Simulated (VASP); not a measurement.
Set up this calculation in VASP 6.6.1, as the native input.

| Item | Value |
| --- | --- |
| Task | band structure |
| Functional | PBEsol |
| Potentials or basis | VASP PAW PBE potentials, release 64 (In_d, Ga_d, As) |
| Cutoff | 520 eV |
| k mesh | 6 × 6 × 6 |
| Occupations | gaussian, width 0.03 eV |
| Spin | no spin polarisation |
| Further INCAR settings | ALGO = Normal; EDIFF = 1e-06; NBANDS = 86 |

The structure of InGaAs2 lies in POSCAR:

```
InGaAs2                                 
1.0
   -5.8817601737      5.8817601737     -0.0000000000
   -5.8852122118     -0.0034520381      5.8736543292
    0.0034520381      5.8852122118      5.8736543292
  In              Ga              As            
     4     4     8
Direct
     0.9993021874944353    0.0006978125055646    0.0006978125055646
     0.4993021874944354    0.0006978125055646    0.0006978125055646
     0.0000344920579956    0.4989575319525885    0.0009734839314204
     0.5000344920579955    0.0009734839314204    0.4989575319525885
     0.0001523021267213    0.0000016331658168    0.4996937625807405
     0.5001523021267213    0.4996937625807405    0.0000016331658168
     0.9998842809011793    0.5001157190988207    0.5001157190988207
     0.4998842809011793    0.5001157190988207    0.5001157190988207
     0.8847698428719997    0.8652004892041969    0.3849299261873763
     0.3650997417364270    0.8652004892041969    0.3849299261873763
     0.8704427241244667    0.3702708903497831    0.3888436614012837
     0.8803144286867750    0.8801001461232689    0.8592709965031808
     0.3704427241244667    0.3888436614012837    0.3702708903497831
     0.3803144286867751    0.8592709965031808    0.8801001461232689
     0.8650997417364270    0.3849299261873763    0.8652004892041969
     0.3847698428719997    0.3849299261873763    0.8652004892041969
```

The cell was built by a generator and needn't be a form met in nature.

One way to write it, as run:

INCAR

```
  PREC = Accurate
  ENCUT = 520
  EDIFF = 1E-6
  ISMEAR = 0
  SIGMA = 0.03
  LREAL = False
  LASPH = True
  NELM = 80
  ALGO = Normal
  ISIF = 2
  LWAVE = False
  LCHARG = False
  GGA = PS
  NBANDS = 86
  ICORELEVEL = 1
  LUSENCCL = False
```

KPOINTS

```
Automatic mesh
0
Gamma
  6 6 6
```

KPOINTS_OPT

```
explicit points
6
Reciprocal
 0.0000000000  0.0000000000  0.0000000000 1
 0.3750000000  0.3750000000  0.7500000000 1
 0.5000000000  0.5000000000  0.5000000000 1
 0.6250000000  0.2500000000  0.6250000000 1
 0.5000000000  0.2500000000  0.7500000000 1
 0.5000000000  0.0000000000  0.5000000000 1
```

Potentials or basis: VASP PAW PBE potentials, release 64 (In_d, Ga_d, As).

Command:

```console
$ cat potpaw_PBE.64/In_d/POTCAR potpaw_PBE.64/Ga_d/POTCAR potpaw_PBE.64/As/POTCAR > POTCAR
$ mpirun -np 1 vasp_std > vasp.out
```

It gave:

```yaml
Pressure: 0.0 GPa
Largest_force: 0.003 eV/Å
Band_gap_on_the_k_mesh: 0.02 eV, direct
Band_gap_along_the_path: 0.02 eV, direct
```

Caveat: the PAW data sets were made with another functional, which shifts forces and pressure a little; spin-orbit coupling is left out, which moves the levels of the heavy elements.

Wall time 19 min on 1 × NVIDIA H100 80GB with 1 thread of AMD EPYC 7R13 Processor (Zen 3), with other jobs on the host, peak memory 3 GiB.
